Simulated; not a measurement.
Input and command of a calculation (plane waves; scalar-relativistic PAW potentials unless the input names others):

```yaml
crystal:
  lattice:
    - [7.8865400257, 0.0, 0.0]
    - [-3.9432700129, 6.8299440103, 0.0]
    - [0.0, 0.0, 3.7244548738]
  atoms:
    - { symbol: Ti, position: [0.3333333333, 0.6666666667, 0.0] }
    - { symbol: Ti, position: [0.6666666667, 0.3333333333, 0.0] }
    - { symbol: Ti, position: [0.0, 0.0, 0.5] }
    - { symbol: Sb, position: [0.2668238857, 0.0, 0.0] }
    - { symbol: Sb, position: [0.7331761143, 0.7331761143, 0.0] }
    - { symbol: Sb, position: [0.0, 0.2668238857, 0.0] }
    - { symbol: Sb, position: [0.600692359, 0.0, 0.5] }
    - { symbol: Sb, position: [0.399307641, 0.399307641, 0.5] }
    - { symbol: Sb, position: [0.0, 0.600692359, 0.5] }
basis:
  ecutwfc: 420
kpoints:
  mp_grid: { grid: [6, 6, 10] }
hamiltonian:
  xc: lda
  hubbard: { sites: [{ species: Ti, l: d, u_eff: 4.0 }], double_counting: amf }
scf:
  occupations: { method: gaussian, width: 0.1 }
output:
  forces: true
  eigenvalues: true
  stress: true
```

```bash
dft run input.yaml --threads 1 --pin off --max-ram 2560MiB --backend cpu --events-out ev --progress --plain --runs-dir out
```

Abridged log:
```
Basis set: ecut = 420 eV, 3907 PW (Γ)
Bands: 76, of which v1, the nominal top of the filled ones, is band 63 counted from 1 (62 counted from 0)
Symmetry: 12 space group operations
k-points: 42 of 360 (time reversal used)
SCF iter   1: F=—  HF=-45373.316245 eV  |F-HF|=—  |Δ(HF+E_count)|=         —  Δρ=1.03e-1  dr2=4.90e1  ethr=3.10e-3  ⟨swp⟩=6.4  Hψ=13530  notcnv=0
SCF iter   2: F=—  HF=-45370.895123 eV  |F-HF|=—  |Δ(HF+E_count)|=    2.42e0  Δρ=7.28e-2  dr2=1.34e1  ethr=3.10e-3  ⟨swp⟩=4.0  Hψ=7174  notcnv=0  defer=195
SCF iter   3: F=—  HF=-45368.674767 eV  |F-HF|=—  |Δ(HF+E_count)|=    2.22e0  Δρ=2.53e-2  dr2=1.30e0  ethr=3.10e-3  ⟨swp⟩=3.0  Hψ=6907  notcnv=0  defer=175
SCF iter   4: F=—  HF=-45368.832085 eV  |F-HF|=—  |Δ(HF+E_count)|=   1.57e-1  Δρ=3.94e-2  dr2=6.58e0  ethr=1.03e-3  ⟨swp⟩=4.0  Hψ=6844  notcnv=0  defer=173  recentre
SCF iter   5: F=—  HF=-45368.985560 eV  |F-HF|=—  |Δ(HF+E_count)|=   1.53e-1  Δρ=4.55e-2  dr2=1.05e1  ethr=1.03e-3  ⟨swp⟩=3.0  Hψ=6865  notcnv=0  defer=206
SCF iter   6: F=—  HF=-45368.413973 eV  |F-HF|=—  |Δ(HF+E_count)|=   5.72e-1  Δρ=1.42e-2  dr2=9.66e-1  ethr=1.03e-3  ⟨swp⟩=3.3  Hψ=5988  notcnv=0  defer=206
SCF iter   7: F=—  HF=-45368.351060 eV  |F-HF|=—  |Δ(HF+E_count)|=   6.29e-2  Δρ=1.59e-3  dr2=8.08e-3  ethr=7.67e-4  ⟨swp⟩=2.7  Hψ=3946  notcnv=0  defer=188
SCF iter   8: F=—  HF=-45368.351073 eV  |F-HF|=—  |Δ(HF+E_count)|=   1.28e-5  Δρ=2.74e-4  dr2=1.65e-4  ethr=6.41e-6  ⟨swp⟩=2.0  Hψ=3861  notcnv=0  defer=186
SCF iter   9: F=—  HF=-45368.351077 eV  |F-HF|=—  |Δ(HF+E_count)|=   3.81e-6  Δρ=1.17e-4  dr2=8.88e-5  ethr=1.31e-7  ⟨swp⟩=2.0  Hψ=5366  notcnv=0  defer=186
SCF iter  10: F=—  HF=-45368.351102 eV  |F-HF|=—  |Δ(HF+E_count)|=   2.54e-5  Δρ=1.50e-4  dr2=1.19e-4  ethr=7.05e-8  ⟨swp⟩=1.4  Hψ=3111  notcnv=0  defer=186
SCF iter  11: F=—  HF=-45368.351095 eV  |F-HF|=—  |Δ(HF+E_count)|=   6.66e-6  Δρ=1.82e-5  dr2=1.03e-6  ethr=7.05e-8  ⟨swp⟩=2.0  Hψ=3374  notcnv=0  defer=186
SCF iter  12: F=-45368.351095 eV  HF=-45368.351095 eV  |F-HF|=3.90e-8  |Δ(HF+E_count)|=   8.30e-8  Δρ=4.17e-6  dr2=5.78e-8  ethr=7.94e-11  ⟨swp⟩=11.4  Hψ=14695  notcnv=0
SCF 1 converged in 12 iterations: F = -45368.351095 eV  dr2 = 5.78e-8
SCF converged after 12 iterations
Free energy (F): -45368.351095 eV
Harris-Foulkes:  -45368.351095 eV  (|F-HF|=3.90e-8)
Internal energy: -45368.319432 eV  (E = F + TS)
E sigma→0 (E₀):  -45368.335264 eV
Entropy (-TS):   -0.031663 eV (-3.518 meV/atom)
Fermi energy:    12.463211 eV
DFT+U double counting: amf (around mean field; hamiltonian.hubbard.double_counting)
--- Forces (eV/Å), atoms counted from 1 ---
  atom   1  Ti     0.00000000     0.00000000     0.00000000
  atom   2  Ti     0.00000000     0.00000000     0.00000000
  atom   3  Ti     0.00000000     0.00000000     0.00000000
  atom   4  Sb    -0.07878748     0.00000000     0.00000000
  atom   5  Sb     0.03939374     0.06823196     0.00000000
  atom   6  Sb     0.03939374    -0.06823196     0.00000000
  atom   7  Sb    -0.12737196     0.00000000     0.00000000
  atom   8  Sb     0.06368598     0.11030736     0.00000000
  atom   9  Sb     0.06368598    -0.11030736     0.00000000
--- Stress (GPa, compression-positive) ---
       -6.075330       0.000000       0.000000
        0.000000      -6.075330       0.000000
        0.000000       0.000000      -5.087915
  P = ⅓ Tr σ = -5.7462 GPa (-57.462 kbar)
Occupation matrices written to <dir>
```

Apart from outputs, empty bands and the relaxation, which only the reference makes, the input differs from a reference run on usual settings in hamiltonian.hubbard: not typed → {"sites": [{"species": "Ti", "l": "d", "u_eff": 4.0}], "double_counting": "amf"}; hamiltonian.xc: "pbe" → "lda". The reference, at the same geometry, ended its own course with pressure 0.01 GPa, largest force 0.004 eV/Å, no gap on the mesh. This run converged in 12 SCF iterations with a total energy on another zero, pressure -5.75 GPa, largest force 0.127 eV/Å, no gap on the mesh.

Time: 120 s on 1 thread of Intel(R) Xeon(R) Platinum 8259CL CPU @ 2.50GHz (Skylake/Cascade Lake) (shared host), peak memory 1.1 GiB.